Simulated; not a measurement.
Computed with an electronic-structure code, DFT PBE, scalar-relativistic, plane waves, PAW. All cells share a 420 eV cutoff and Γ-centred k meshes spaced at most about 0.3 Å⁻¹ (about 0.25 or finer for metals, 2π included). No spin polarisation.

The zero of energy is the elements' standard structures at the same level (N₂ as a molecule); no fitted shifts are applied.

Temperature and zero-point effects are left out. The comparison covers the computed candidates alone. The cell is a metal run without spin; a magnetic state may lie lower.

A search for Zr₃AlN₄ gave 5 distinct relaxed structures. Coordination counts N atoms around Al and Zr (those within 1.25 times the shortest such distance or 1.15 times the sum of covalent radii). Cells relaxed within their symmetry can be saddle points.

**Question.** Which structure of Zr₃AlN₄ came out lowest?

**Answer.** The one with Zr and Al ordered on rock salt sites, space group I4/mmm (No. 139), reached from: Zr and Al ordered on rock salt sites. It has a = 4.526 Å, c = 8.950 Å, 11.5 Å³/atom, no gap on the mesh. Around Zr on a site of symmetry -4m2 lie 6 N at 2.24–2.27 Å, 4 Al at 3.18 Å and 8 Zr at 3.18–3.20 Å; Zr on a site of symmetry 4/mmm has 4 N at 2.26 Å, 2 N at 2.45 Å, 8 Zr at 3.18 Å and 4 Al at 3.20 Å; around Al lie 2 N at 2.02 Å, 4 N at 2.26 Å and 12 Zr at 3.18–3.20 Å; N on a site of symmetry mmm is surrounded by 4 Zr at 2.24–2.26 Å and 2 Al at 2.26 Å; 1 more site not described. Its energy over the elements is −1.44 eV/atom. Whether it is stable depends on the other phases of the system, which aren't compared here. An observed structure of this formula, if there is one, may be missing.

```yaml
crystal:
  lattice:
    - [-2.26285, 2.26285, 4.47502]
    - [2.26285, -2.26285, 4.47502]
    - [2.26285, 2.26285, -4.47502]
  atoms:
    - { symbol: Zr, position: [0.25000, 0.75000, 0.50000] }
    - { symbol: Zr, position: [0.75000, 0.25000, 0.50000] }
    - { symbol: Zr, position: [0.00000, 0.00000, 0.00000] }
    - { symbol: Al, position: [0.50000, 0.50000, 0.00000] }
    - { symbol: N, position: [0.50000, 0.00000, 0.50000] }
    - { symbol: N, position: [0.00000, 0.50000, 0.50000] }
    - { symbol: N, position: [0.27401, 0.27401, 0.00000] }
    - { symbol: N, position: [0.72599, 0.72599, 0.00000] }
```

**Question.** How much higher is the P-4m2 structure with 14.2 Å³/atom and coordination Zr 4, Al 4 (reached from: Zr and Al ordered on zinc blende sites)?

**Answer.** 208 meV/atom. It has no gap on its mesh.

**Question.** How much higher is the P-6m2 structure with 11.4 Å³/atom and coordination Zr 6, Al 6 (reached from: Zr/Al ordered on a cell of ZrN)?

**Answer.** 110 meV/atom. It has no gap on its mesh.

Some types were kept out of the candidates beforehand, so the set may lack a known form.
